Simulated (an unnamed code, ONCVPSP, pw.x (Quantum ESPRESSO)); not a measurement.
**Equation-of-state test of one ONCV potential (radium)**

```json
{
 "Element": "radium",
 "Generator": "ONCVPSP 4.0.1",
 "Type": "optimised norm-conserving Vanderbilt (ONCV)",
 "Functional": "PBEsol",
 "Relativity": "scalar-relativistic",
 "Frozen core": "[Xe] 4f14 5d10",
 "Valence charge": "10",
 "Reference configuration": "6s2 6p6 7s2",
 "Partial waves": "6s+7s: rc 2.65 bohr, ncon 4, nbas 8, qcut 5 1/bohr, 2 projectors; 6p: rc 2.90 bohr, ncon 4, nbas 9, qcut 5.2 1/bohr, 2 projectors, debl 2.6 Ha; d scattering state at 0.28 Ha: rc 2.45 bohr, ncon 4, nbas 8, qcut 3.5 1/bohr, 2 projectors, debl 3.1 Ha",
 "Local potential": "polynomial inside 2.05 bohr (lpopt 5, dvloc0 0 Ha)",
 "Core correction": "Teter function, fcfact 5, rcfact 1.3"
}
```

In the d channel the program set the typed energies aside and used 0.050, 3.150 Ha.

Crystal test: bcc Ra in pw.x 7.5, no spin, 9³ k-points, Fermi–Dirac smearing 0.01 Ry, cutoffs 50/200 Ry. The reference is all-electron LAPW (unnamed code) with the same functional, mesh and smearing; V0 and B0 come from Birch–Murnaghan fits to the pressures at five volumes. Errors are pseudo minus all-electron; Δ is the rms difference of the E(V) curves that follow from these fits, minima aligned, over ±6 % about the mean V0. Mesh and smearing are coarse, so the numbers serve the comparison and aren't converged zero-temperature values; the lattice is a test structure that the element need not adopt.

```json
{"V (Å³/atom)": "64.820", "P all-electron (GPa)": "0.02", "P pseudo (GPa)": "0.07"}
{"V (Å³/atom)": "66.526", "P all-electron (GPa)": "-0.19", "P pseudo (GPa)": "-0.15"}
{"V (Å³/atom)": "68.232", "P all-electron (GPa)": "-0.37", "P pseudo (GPa)": "-0.34"}
{"V (Å³/atom)": "69.938", "P all-electron (GPa)": "-0.54", "P pseudo (GPa)": "-0.51"}
{"V (Å³/atom)": "71.644", "P all-electron (GPa)": "-0.69", "P pseudo (GPa)": "-0.66"}
```

All-electron: a0 = 5.065 Å (V0 = 64.97 Å³/atom), B0 = 8.3 GPa.

Pseudopotential: mean pressure error (GPa): +0.04; a0 (Å): 5.074; a0 error (%): +0.18; B0 error (%): +1.5; Δ (meV/atom): 0.7.

**Question.** At the middle volume, how do free energy and pressure move when the wave cutoff is lowered (ecutrho kept at four times it)?

**Answer.**

```
cutoff (Ry)  shift of F (meV/atom)  shift of P (GPa)
         22                   +2.4             -0.07
         30                   +0.1             +0.00
         40                   +0.0             +0.00
```

Input at the middle volume:

```
&control
  calculation='scf', prefix='x', pseudo_dir='./', outdir='./tmp', tstress=.true., disk_io='none'
/
&system
  ibrav=0, nat=1, ntyp=1, ecutwfc=50, ecutrho=200, nbnd=12,
  occupations='smearing', smearing='fd', degauss=0.01
/
&electrons
  conv_thr=1e-09, mixing_beta=0.4, electron_maxstep=70
/
ATOMIC_SPECIES
Ra 1.0 Ra.UPF
CELL_PARAMETERS angstrom
  -2.57420247 2.57420247 2.57420247
  2.57420247 -2.57420247 2.57420247
  2.57420247 2.57420247 -2.57420247
ATOMIC_POSITIONS crystal
Ra 0.0000 0.0000 0.0000
K_POINTS automatic
9 9 9 0 0 0
```

```bash
pw.x < Ra.scf.in > Ra.scf.out
```

Lines of the output:

```
Message from routine setup:
     using ibrav=0 with symmetry is DISCOURAGED, use correct ibrav instead
     lattice parameter (alat)  =       8.4256  a.u.
     unit-cell volume          =     460.4524 (a.u.)^3
     number of electrons       =        10.00
     number of Kohn-Sham states=           12
     kinetic-energy cutoff     =      50.0000  Ry
     charge density cutoff     =     200.0000  Ry
     scf convergence threshold =      1.0E-09
     Exchange-correlation= PBESOL
     number of k points=    35  Fermi-Dirac smearing, width (Ry)=  0.0100
     iteration #  1     ecut=    50.00 Ry     beta= 0.40
     total energy              =     -54.42560047 Ry
     estimated scf accuracy    <       0.00142905 Ry
     iteration #  2     ecut=    50.00 Ry     beta= 0.40
     total energy              =     -54.42564650 Ry
     estimated scf accuracy    <       0.00029679 Ry
     iteration #  3     ecut=    50.00 Ry     beta= 0.40
     total energy              =     -54.42569588 Ry
     estimated scf accuracy    <       0.00002263 Ry
     iteration #  4     ecut=    50.00 Ry     beta= 0.40
     total energy              =     -54.42569708 Ry
     estimated scf accuracy    <       0.00000010 Ry
     iteration #  5     ecut=    50.00 Ry     beta= 0.40
     total energy              =     -54.42569714 Ry
     estimated scf accuracy    <          6.6E-09 Ry
     iteration #  6     ecut=    50.00 Ry     beta= 0.40
     the Fermi energy is     6.0481 ev
!    total energy              =     -54.42569714 Ry
     estimated scf accuracy    <          8.3E-10 Ry
     smearing contrib. (-TS)   =      -0.00510323 Ry
     The total energy is F=E-TS. E is the sum of the following terms:
     one-electron contribution =     -10.69150908 Ry
     hartree contribution      =       7.43863198 Ry
     xc contribution           =     -13.76196820 Ry
     ewald contribution        =     -37.40574861 Ry
     convergence has been achieved in   6 iterations
          total   stress  (Ry/bohr**3)                   (kbar)     P=       -3.40
     Message from routine punch:
     Nothing written, as per user request (disk_io='none')
```

The run at the middle volume (35 k-points, 6 iterations) took about 7.7 s on one core of a shared host (Intel(R) Xeon(R) 6975P-C, 128 threads, 992 GiB, load 18).
